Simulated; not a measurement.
# LaAs (CsCl type): a single-point run

The task is a single-point run on LaAs (CsCl type). The structure is shown as the input types it.

Computed with an electronic-structure code (DFT r2SCAN, scalar-relativistic, plane waves, PAW, unless a step's input says otherwise).

1 further run of the same task is left out (it didn't finish).

## (1) The system as given

The structure is cubic, space group Pm-3m (No. 221). The conventional cell has a = 3.743 Å, b = 3.743 Å, c = 3.743 Å, α = 90.00°, β = 90.00°, γ = 90.00°. La (site symmetry m-3m) has 8 As at 3.24 Å as nearest neighbours. As (site symmetry m-3m) has 8 La at 3.24 Å as nearest neighbours.

Coordinates:

```cif
data_structure
_symmetry_space_group_name_H-M 'P 1'
_symmetry_Int_Tables_number 1
_cell_length_a 3.7431
_cell_length_b 3.7431
_cell_length_c 3.7431
_cell_angle_alpha 90.000
_cell_angle_beta 90.000
_cell_angle_gamma 90.000
_cell_volume 52.44
loop_
_atom_site_label
_atom_site_type_symbol
_atom_site_fract_x
_atom_site_fract_y
_atom_site_fract_z
_atom_site_occupancy
La1 La 0.00000 0.00000 0.00000 1
As1 As 0.50000 0.50000 0.50000 1
```

## (2) The run

input.yaml reads:

```yaml
crystal:
  lattice:
    - [3.7431204613, 0.0, 0.0]
    - [0.0, 3.7431204613, 0.0]
    - [0.0, 0.0, 3.7431204613]
  atoms:
    - { symbol: La, position: [0.0, 0.0, 0.0] }
    - { symbol: As, position: [0.5, 0.5, 0.5] }
basis:
  ecutwfc: 500
  ecutrho_ratio: 1
kpoints:
  mp_grid: { grid: [10, 10, 10] }
hamiltonian:
  xc: r2scan
scf:
  occupations: { method: gaussian, width: 0.05 }
  max_iter: 60
output:
  forces: true
  stress: true
```

Run with:

```
dft run input.yaml --threads 2 --pin off --max-ram 2662MiB --backend cpu --events-out ev --progress --plain --runs-dir out
```

Q: Will this input give a usable result? If not, why, and what should change?

The run converged and reported no error, with warnings (cutoff below recommended). Its log warns: «basis.ecutrho_ratio = 1 (ecutrho = 500 eV) is below the records' recommended 2000 eV»

Look at the input: basis.ecutrho_ratio is 1. The density grid can't hold the products of the orbitals.

To check: set basis.ecutrho_ratio to 4.

Of two timed runs behind this (inputs of 2 atoms), the shorter took 3.8 s of wall time and the longer 4.5 s, on 2 threads of Arm Neoverse V1. For example: r2SCAN single point, 4.5 s. The hosts were shared, so the times are rough. The program was a development build.
